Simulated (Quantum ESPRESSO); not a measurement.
# SiC (F-43m): phonons against volume, part 3 of 9

Which modes of SiC drive its thermal expansion?

Quantum ESPRESSO 7.5; DFT PBE, scalar-relativistic, plane waves, GBRV ultrasoft pseudopotentials.

So far. Step 2 (Probe on a coarse mesh): The start is under 3.0 GPa at this level and looks like an insulator or semiconductor on this mesh. Step 3 (Relaxation): After the last step pw.x solved the final cell once more on a basis chosen for it, which moves the energy without moving the atoms.

### Step 4. Self-consistent run

A tight ground state at this cell gives the energy of this member; its pressure is the stress at this cutoff, which can carry an offset from the finite basis.

Contents of scf.in:

```
&control
   calculation = 'scf'
   prefix = 'x'
   outdir = './tmp'
   pseudo_dir = './pseudo'
   tprnfor = .true.
   tstress = .true.
/
&system
   ibrav = 0
   nat = 2
   ntyp = 2
   ecutwfc = 45.0
   ecutrho = 270.0
   occupations = 'fixed'
   nbnd = 6
/
&electrons
   conv_thr = 1.0d-12
   mixing_beta = 0.7
   electron_maxstep = 100
/
ATOMIC_SPECIES
 Si     28.0850  Si.upf
 C      12.0110  C.upf
CELL_PARAMETERS angstrom
     0.000000000    2.189039057    2.189039057
     2.189039057    0.000000000    2.189039057
     2.189039057    2.189039057    0.000000000
ATOMIC_POSITIONS crystal
 Si     0.000000000   0.000000000   0.000000000
 C      0.250000000   0.250000000   0.250000000
K_POINTS automatic
 12 12 12 0 0 0
```

Run with:

```console
> OMP_NUM_THREADS=1 mpirun -n 4 pw.x -nk 4 -in scf.in > scf.out
```

Output:

```text
[banner, memory and clock lines left out]
Program PWSCF v.7.5

     Message from routine setup:
     using ibrav=0 with symmetry is DISCOURAGED, use correct ibrav instead

     G-vector sticks info

     bravais-lattice index     =            0
     lattice parameter (alat)  =       5.8502  a.u.
     unit-cell volume          =     141.5752 (a.u.)^3
     number of atoms/cell      =            2
     number of atomic types    =            2
     number of electrons       =         8.00
     number of Kohn-Sham states=            6
     kinetic-energy cutoff     =      45.0000  Ry
     charge density cutoff     =     270.0000  Ry
     scf convergence threshold =      1.0E-12
     mixing beta               =       0.7000
     number of iterations used =            8  plain     mixing
     Exchange-correlation= SLA  PW   PBE  PBE
                           (   1   4   3   4   0   0   0)

     celldm(1)=   5.850155  celldm(2)=   0.000000  celldm(3)=   0.000000
     celldm(4)=   0.000000  celldm(5)=   0.000000  celldm(6)=   0.000000

     crystal axes: (cart. coord. in units of alat)
               a(1) = (   0.000000   0.707107   0.707107 )
               a(2) = (   0.707107   0.000000   0.707107 )
               a(3) = (   0.707107   0.707107   0.000000 )

     reciprocal axes: (cart. coord. in units 2 pi/alat)
               b(1) = ( -0.707107  0.707107  0.707107 )
               b(2) = (  0.707107 -0.707107  0.707107 )
               b(3) = (  0.707107  0.707107 -0.707107 )

     PseudoPot. # 1 for Si read from file:
     ./pseudo/Si.upf
     Pseudo is Ultrasoft + core correction, Zval =  4.0
     Using radial grid of  899 points,  6 beta functions with:
                l(1) =   0
                l(2) =   0
                l(3) =   1
                l(4) =   1
                l(5) =   2
                l(6) =   2
     Q(r) pseudized with  8 coefficients,  rinner =    0.900   0.900   0.900
                                                       0.900   0.900

     PseudoPot. # 2 for C  read from file:
     ./pseudo/C.upf
     Pseudo is Ultrasoft + core correction, Zval =  4.0
     Using radial grid of  721 points,  4 beta functions with:
                l(1) =   0
                l(2) =   0
                l(3) =   1
                l(4) =   1
     Q(r) pseudized with  8 coefficients,  rinner =    1.100   1.100   1.100

     atomic species   valence    mass     pseudopotential
     Si                4.00    28.08500     Si( 1.00)
     C                 4.00    12.01100     C ( 1.00)

     24 Sym. Ops. (no inversion) found

   Cartesian axes

     site n.     atom                  positions (alat units)
         1        Si     tau(   1) = (   0.0000000   0.0000000   0.0000000  )
         2        C      tau(   2) = (   0.3535534   0.3535534   0.3535534  )

     number of k points=    72
                       cart. coord. in units 2pi/alat
        k(    1) = (   0.0000000   0.0000000   0.0000000), wk =   0.0011574
        k(    2) = (   0.0589256   0.0589256  -0.0589256), wk =   0.0092593
        k(    3) = (   0.1178511   0.1178511  -0.1178511), wk =   0.0092593
        k(    4) = (   0.1767767   0.1767767  -0.1767767), wk =   0.0092593
        k(    5) = (   0.2357023   0.2357023  -0.2357023), wk =   0.0092593
        k(    6) = (   0.2946278   0.2946278  -0.2946278), wk =   0.0092593
        k(    7) = (  -0.3535534  -0.3535534   0.3535534), wk =   0.0046296
        k(    8) = (   0.1178511   0.0000000  -0.0000000), wk =   0.0069444
        k(    9) = (   0.1767767   0.0589256  -0.0589256), wk =   0.0277778
        k(   10) = (   0.2357023   0.1178511  -0.1178511), wk =   0.0277778
        k(   11) = (   0.2946278   0.1767767  -0.1767767), wk =   0.0277778
        k(   12) = (   0.3535534   0.2357023  -0.2357023), wk =   0.0277778
        k(   13) = (  -0.2946278  -0.4124790   0.4124790), wk =   0.0277778
        k(   14) = (  -0.2357023  -0.3535534   0.3535534), wk =   0.0277778
        k(   15) = (  -0.1767767  -0.2946278   0.2946278), wk =   0.0277778
        k(   16) = (  -0.1178511  -0.2357023   0.2357023), wk =   0.0277778
[...]
k(   65) = (  -0.2357023  -0.4714045   0.7071068), wk =   0.0277778
        k(   66) = (  -0.1767767  -0.4124790   0.6481812), wk =   0.0555556
        k(   67) = (  -0.1178511  -0.3535534   0.5892557), wk =   0.0277778
        k(   68) = (  -0.1178511  -0.4714045   0.7071068), wk =   0.0277778
        k(   69) = (  -0.0589256  -0.4124790   0.6481812), wk =   0.0555556
        k(   70) = (   0.0000000  -0.3535534   0.5892557), wk =   0.0277778
        k(   71) = (  -0.7071068   0.2357023   0.0000000), wk =   0.0138889
        k(   72) = (  -0.7071068   0.3535534   0.0000000), wk =   0.0069444

     Dense  grid:    10777 G-vectors     FFT dimensions: (  32,  32,  32)

     Smooth grid:     5817 G-vectors     FFT dimensions: (  25,  25,  25)

     Initial potential from superposition of free atoms

     starting charge       7.9993, renormalised to       8.0000
     Starting wfcs are    8 randomized atomic wfcs

     per-process dynamical memory:    15.2 Mb

     Self-consistent Calculation

     iteration #  1     ecut=    45.00 Ry     beta= 0.70
     Davidson diagonalization with overlap
     ethr =  1.00E-02,  avg # of iterations =  3.0

     total energy              =     -20.96563782 Ry
     estimated scf accuracy    <       0.42735977 Ry

     iteration #  2     ecut=    45.00 Ry     beta= 0.70
     Davidson diagonalization with overlap
     ethr =  5.34E-03,  avg # of iterations =  2.0

     total energy              =     -21.09530248 Ry
     estimated scf accuracy    <       0.14802013 Ry

     iteration #  3     ecut=    45.00 Ry     beta= 0.70
     Davidson diagonalization with overlap
     ethr =  1.85E-03,  avg # of iterations =  1.8

     total energy              =     -21.11628284 Ry
     estimated scf accuracy    <       0.00216415 Ry

     iteration #  4     ecut=    45.00 Ry     beta= 0.70
     Davidson diagonalization with overlap
     ethr =  2.71E-05,  avg # of iterations =  4.3

     total energy              =     -21.11717322 Ry
     estimated scf accuracy    <       0.00115420 Ry

     iteration #  5     ecut=    45.00 Ry     beta= 0.70
     Davidson diagonalization with overlap
     ethr =  1.44E-05,  avg # of iterations =  2.2

     total energy              =     -21.11746188 Ry
     estimated scf accuracy    <       0.00004128 Ry

     iteration #  6     ecut=    45.00 Ry     beta= 0.70
     Davidson diagonalization with overlap
     ethr =  5.16E-07,  avg # of iterations =  3.0

     total energy              =     -21.11746709 Ry
[...]
ethr =  4.36E-13,  avg # of iterations =  3.2

     total energy              =     -21.11746876 Ry
     estimated scf accuracy    <          7.2E-11 Ry

     iteration # 13     ecut=    45.00 Ry     beta= 0.70
     Davidson diagonalization with overlap
     ethr =  4.36E-13,  avg # of iterations =  2.1

     total energy              =     -21.11746876 Ry
     estimated scf accuracy    <          9.9E-12 Ry

     iteration # 14     ecut=    45.00 Ry     beta= 0.70
     Davidson diagonalization with overlap
     ethr =  1.23E-13,  avg # of iterations =  1.0

     total energy              =     -21.11746876 Ry
     estimated scf accuracy    <          4.7E-12 Ry

     iteration # 15     ecut=    45.00 Ry     beta= 0.70
     Davidson diagonalization with overlap
     ethr =  1.00E-13,  avg # of iterations =  1.1

     End of self-consistent calculation

          k = 0.0000 0.0000 0.0000 (   725 PWs)   bands (ev):

    -6.0016   9.2854   9.2854   9.2854  15.3682  16.5006

          k = 0.0589 0.0589-0.0589 (   728 PWs)   bands (ev):

    -5.8673   8.5607   9.1906   9.1906  15.6198  16.6415

          k = 0.1179 0.1179-0.1179 (   712 PWs)   bands (ev):

    -5.4684   6.9271   8.9561   8.9561  15.5105  17.0169

          k = 0.1768 0.1768-0.1768 (   721 PWs)   bands (ev):

    -4.8197   5.0214   8.6806   8.6806  15.1603  17.1117

          k = 0.2357 0.2357-0.2357 (   745 PWs)   bands (ev):

    -3.9603   3.1571   8.4432   8.4432  14.8567  16.8644

          k = 0.2946 0.2946-0.2946 (   730 PWs)   bands (ev):

    -3.0165   1.5768   8.2883   8.2883  14.6668  16.5779

          k =-0.3536-0.3536 0.3536 (   718 PWs)   bands (ev):

    -2.4844   0.8277   8.2351   8.2351  14.6032  16.4631

          k = 0.1179 0.0000-0.0000 (   721 PWs)   bands (ev):

    -5.8225   8.7399   8.9482   8.9482  15.7423  16.1352

          k = 0.1768 0.0589-0.0589 (   715 PWs)   bands (ev):

    -5.5116   7.4707   8.6123   8.8564  15.5829  16.3782

          k = 0.2357 0.1179-0.1179 (   719 PWs)   bands (ev):

    -4.9454   5.6849   8.2969   8.6114  15.3164  16.7324

          k = 0.2946 0.1768-0.1768 (   724 PWs)   bands (ev):

    -4.1521   3.8256   8.0761   8.2734  15.0449  16.6036

          k = 0.3536 0.2357-0.2357 (   729 PWs)   bands (ev):

    -3.2152   2.1419   7.9473   7.9851  14.8693  16.2911

          k =-0.2946-0.4125 0.4125 (   725 PWs)   bands (ev):

    -2.4546   1.0296   7.6982   8.0312  14.8404  16.1343

          k =-0.2357-0.3536 0.3536 (   729 PWs)   bands (ev):

    -2.6453   1.2920   7.5664   8.2019  14.9513  16.2221

          k =-0.1768-0.2946 0.2946 (   732 PWs)   bands (ev):

    -3.5339   2.6698   7.5769   8.4683  15.1649  16.5568

          k =-0.1179-0.2357 0.2357 (   726 PWs)   bands (ev):

    -4.4394   4.4369   7.7419   8.7826  15.4594  16.9742

          k =-0.0589-0.1768 0.1768 (   720 PWs)   bands (ev):

[...]
k =-0.0000-0.1179 0.1179 (   719 PWs)   bands (ev):

[...]
k = 0.2357 0.0000-0.0000 (   709 PWs)   bands (ev):

[...]
k = 0.2946 0.0589-0.0589 (   717 PWs)   bands (ev):

[...]
k = 0.3536 0.1179-0.1179 (   718 PWs)   bands (ev):

[...]
k = 0.4125 0.1768-0.1768 (   718 PWs)   bands (ev):

[...]
k =-0.2357-0.4714 0.4714 (   720 PWs)   bands (ev):

[...]
k =-0.1768-0.4125 0.4125 (   720 PWs)   bands (ev):

[...]
k =-0.1179-0.3536 0.3536 (   726 PWs)   bands (ev):

[...]
k =-0.0589-0.2946 0.2946 (   729 PWs)   bands (ev):

[...]
k = 0.0000-0.2357 0.2357 (   732 PWs)   bands (ev):

[...]
k = 0.3536 0.0000 0.0000 (   713 PWs)   bands (ev):

[...]
k = 0.4125 0.0589-0.0589 (   720 PWs)   bands (ev):

[...]
k = 0.4714 0.1179-0.1179 (   718 PWs)   bands (ev):

[...]
k =-0.1768-0.5303 0.5303 (   713 PWs)   bands (ev):

[...]
k =-0.1179-0.4714 0.4714 (   715 PWs)   bands (ev):

[...]
k =-0.0589-0.4125 0.4125 (   718 PWs)   bands (ev):

[...]
k = 0.0000-0.3536 0.3536 (   716 PWs)   bands (ev):

[...]
k = 0.4714 0.0000-0.0000 (   717 PWs)   bands (ev):

[...]
k = 0.5303 0.0589-0.0589 (   724 PWs)   bands (ev):

[...]
k =-0.1179-0.5893 0.5893 (   715 PWs)   bands (ev):

[...]
k =-0.0589-0.5303 0.5303 (   720 PWs)   bands (ev):

[...]
k = 0.5893 0.0000-0.0000 (   716 PWs)   bands (ev):

[...]
k = 0.0000-0.5893 0.5893 (   724 PWs)   bands (ev):

[...]
k =-0.7071 0.0000 0.0000 (   740 PWs)   bands (ev):

[...]
k = 0.2357 0.1179 0.0000 (   715 PWs)   bands (ev):

[...]
k = 0.2946 0.1768-0.0589 (   720 PWs)   bands (ev):

[...]
k = 0.3536 0.2357-0.1179 (   721 PWs)   bands (ev):

[...]
k = 0.3536 0.1179 0.0000 (   725 PWs)   bands (ev):

[...]
k = 0.4125 0.1768-0.0589 (   725 PWs)   bands (ev):

[...]
k = 0.0000-0.2357 0.3536 (   721 PWs)   bands (ev):

[...]
k = 0.4714 0.1179-0.0000 (   721 PWs)   bands (ev):

[...]
k =-0.1179-0.5893 0.7071 (   724 PWs)   bands (ev):

[...]
k =-0.0589-0.5303 0.6482 (   728 PWs)   bands (ev):

[...]
k =-0.0000-0.4714 0.5893 (   720 PWs)   bands (ev):

[...]
k =-0.7071 0.1179-0.0000 (   720 PWs)   bands (ev):

[...]
k =-0.2357-0.4714 0.7071 (   728 PWs)   bands (ev):

[...]
k =-0.1768-0.4125 0.6482 (   723 PWs)   bands (ev):

[...]
k =-0.1179-0.3536 0.5893 (   722 PWs)   bands (ev):

[...]
k =-0.1179-0.4714 0.7071 (   723 PWs)   bands (ev):

    -1.5280   2.5175   4.8229   5.6076  13.4923  16.4662

          k =-0.0589-0.4125 0.6482 (   720 PWs)   bands (ev):

    -1.0276   2.2323   4.2130   5.3993  14.0424  17.5686

          k = 0.0000-0.3536 0.5893 (   723 PWs)   bands (ev):

    -1.1992   2.3575   4.0238   5.7467  14.3803  17.7373

          k =-0.7071 0.2357 0.0000 (   718 PWs)   bands (ev):

    -0.8809   2.0293   4.8296   4.9531  13.2713  16.3000

          k =-0.7071 0.3536 0.0000 (   724 PWs)   bands (ev):

    -0.8205   2.2844   4.3614   4.6532  14.4788  18.5901

     highest occupied, lowest unoccupied level (ev):     9.2854   10.6672

!    total energy              =     -21.11746876 Ry
     estimated scf accuracy    <          1.4E-13 Ry

     The total energy is the sum of the following terms:
     one-electron contribution =       5.47285067 Ry
     hartree contribution      =       2.34471831 Ry
     xc contribution           =      -8.09980774 Ry
     ewald contribution        =     -20.83523000 Ry

     convergence has been achieved in  15 iterations

     Forces acting on atoms (cartesian axes, Ry/au):

     atom    1 type  1   force =     0.00000000   -0.00000000   -0.00000000
     atom    2 type  2   force =     0.00000000    0.00000000    0.00000000

     Total force =     0.000000     Total SCF correction =     0.000000

     Computing stress (Cartesian axis) and pressure

          total   stress  (Ry/bohr**3)                   (kbar)     P=        0.05
   0.00000037   0.00000000   0.00000000            0.05        0.00        0.00
   0.00000000   0.00000037   0.00000000            0.00        0.05        0.00
   0.00000000   0.00000000   0.00000037            0.00        0.00        0.05

     XML data file, charge density, pseudopotentials, collected wavefunctions
```

It took 3.4 s on 4 MPI ranks of Arm Neoverse V1, shared host.

Numbers from this step:

| Property | Result |
| --- | --- |
| pressure | 0.005 GPa |

On a basis chosen for the relaxed cell the pressure is 0.005 GPa, small enough for phonons.

(Continued in part 4 of 9.)

[Logs are printed without paths, hosts, clocks, repeated set-up lines and the standing remarks that a program may print on its own settings, such as how far it seeks lower states.]

[Hosts, paths, dates, database ids (printed as entryN), source tags and the programs' standing remarks are cut or masked in the printed files.]

[A step with changed settings may run another functional than the one named; its input shows which.]

[Of the runs on displaced cells, only some may be shown.]
